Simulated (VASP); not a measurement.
A run of VASP 6.6.1:

INCAR

```
SYSTEM = CeO
PREC = Accurate
ENCUT = 520
EDIFF = 1E-6
ISMEAR = 0
SIGMA = 0.05
LREAL = .FALSE.
LASPH = .TRUE.
NELM = 100
ALGO = Normal
ISIF = 2
LWAVE = .FALSE.
LCHARG = .TRUE.
ISPIN = 2
MAGMOM = 1 0
LORBIT = 11
LMAXMIX = 6
LDAU = .TRUE.
LDAUTYPE = 2
LDAUL = 3 -1
LDAUU = 6 0
LDAUJ = 0 0
LDAUPRINT = 1
GGA = PE
LELF = .TRUE.
LVHAR = .TRUE.
```

File KPOINTS:

```
regular mesh
0
G
  7 7 7
  0 0 0
```

POSCAR

```
CeO
1.0
    0.0000000000      2.4259607300      2.4259607300
    2.4259607300      0.0000000000      2.4259607300
    2.4259607300      2.4259607300      0.0000000000
Ce O
1 1
Direct
    0.5000000000      0.5000000000      0.5000000000
    0.0000000000      0.0000000000      0.0000000000
```

Potentials or basis: VASP PAW PBE potentials, release 64 (Ce, O).

Command:

```console
$ cat potpaw_PBE.64/Ce/POTCAR potpaw_PBE.64/O/POTCAR > POTCAR
$ mpirun -np 1 vasp_std > vasp.out
```

Hardware: 1 thread of Intel(R) Xeon(R) 6975P-C (Granite Rapids), on a shared host.

Problem. How long does it take, and how much memory?

Solution. Wall time 64 s on 1 thread of Intel(R) Xeon(R) 6975P-C (Granite Rapids), with other jobs on the host, peak memory 0.2 GiB. Counts: scf iterations 65, k points 20.
